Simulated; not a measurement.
Method: DFT PBE, scalar-relativistic, plane waves, PAW. All cells share a 420 eV cutoff and Γ-centred k meshes spaced at most about 0.3 Å⁻¹ (about 0.25 or finer for metals, 2π included). No spin polarisation.

All energies are static (0 K, no zero-point motion).

Two relaxed structures of Y3F2:

1.

```yaml
crystal:
  lattice:
    - [-1.83263, 1.83263, 8.43874]
    - [1.83263, -1.83263, 8.43874]
    - [1.83263, 1.83263, -8.43874]
  atoms:
    - { symbol: Y, position: [0.34297, 0.34297, 0.00000] }
    - { symbol: Y, position: [0.65703, 0.65703, 0.00000] }
    - { symbol: Y, position: [0.00000, 0.00000, 0.00000] }
    - { symbol: F, position: [0.25000, 0.75000, 0.50000] }
    - { symbol: F, position: [0.75000, 0.25000, 0.50000] }
```

2.

```yaml
crystal:
  lattice:
    - [3.70429, 0.00000, 0.00000]
    - [-1.85214, 3.20801, 0.00000]
    - [0.00000, 0.00000, 9.44661]
  atoms:
    - { symbol: Y, position: [0.66667, 0.33333, 0.69336] }
    - { symbol: Y, position: [0.33333, 0.66667, 0.30664] }
    - { symbol: Y, position: [0.00000, 0.00000, 0.00000] }
    - { symbol: F, position: [0.66667, 0.33333, 0.42616] }
    - { symbol: F, position: [0.33333, 0.66667, 0.57384] }
```

Question: Which form is favoured at zero pressure, and by what margin per atom?

Answer: Cell 1 is lower, by 65 meV/atom. Cell 1 has space group I4/mmm (No. 139), 22.7 Å³/atom and no gap on its mesh; cell 2 has space group P-3m1 (No. 164), 22.5 Å³/atom and no gap. Counting F atoms around Y (those within 1.25 times the shortest such distance or 1.15 times the sum of covalent radii, 1.27 where that leaves under three; the shortest distance is added where it exceeds 1.18 times the sum of covalent radii; a slash parts the counts of unlike sites), cell 1 has Y 4/8 from 4.6 Å and cell 2 has Y 4/6 from 4.6 Å. Both come from invented guesses.

In I4/mmm, P-3m1 an odd number of electrons in the primitive cell allows no gap without spin; a larger cell or a magnetic state could open one. A magnetic state wasn't ruled out in cells without spin, among them I4/mmm, P-3m1. Cells relaxed within their symmetry can be saddle points.
